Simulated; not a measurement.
All numbers below come from DFT PBE, scalar-relativistic, plane waves, PAW. All cells share a 420 eV cutoff and Γ-centred k meshes spaced at most about 0.3 Å⁻¹ (about 0.25 or finer for metals, 2π included). No spin polarisation.

All energies are static (0 K, no zero-point motion).

Question: Order these relaxed structures of SrB by energy, lowest first, with the energy over the lowest of them.
1. Space group Pm-3m (No. 221), cubic, a = 3.501 Å. Sr has 8 B at 3.03 Å and 6 Sr at 3.50 Å; B is surrounded by 8 Sr at 3.03 Å and 6 B at 3.50 Å.
2. Space group Pnma (No. 62), orthorhombic, a = 7.564 Å, b = 3.264 Å, c = 7.631 Å. Sr is surrounded by 2 B at 2.85 Å, 4 B at 3.07–3.09 Å and 2 Sr at 3.26 Å; B has 2 B at 1.67 Å, 2 Sr at 2.85 Å and 4 Sr at 3.07–3.09 Å.

Answer: 2 (0 meV/atom), 1 (914 meV/atom). Forms: cell 2 Pnma; cell 1 caesium chloride type, Pm-3m. Counting B atoms around Sr (those within 1.25 times the shortest such distance or 1.15 times the sum of covalent radii, 1.27 where that leaves under three): cell 2 has Sr 6; cell 1 has Sr 8. Cell 2 holds B–B chains (shortest 1.67 Å); in cell 1 the shortest B–B distance is 3.50 Å. Both come from invented guesses. The lowest form computed isn't among them: it has space group Cmcm (No. 63), 23.9 Å³/atom and lies 37 meV/atom below the best shown.

Cells relaxed within their symmetry can be saddle points. Some candidate types were left out of the draw beforehand, so a known form may be missing.
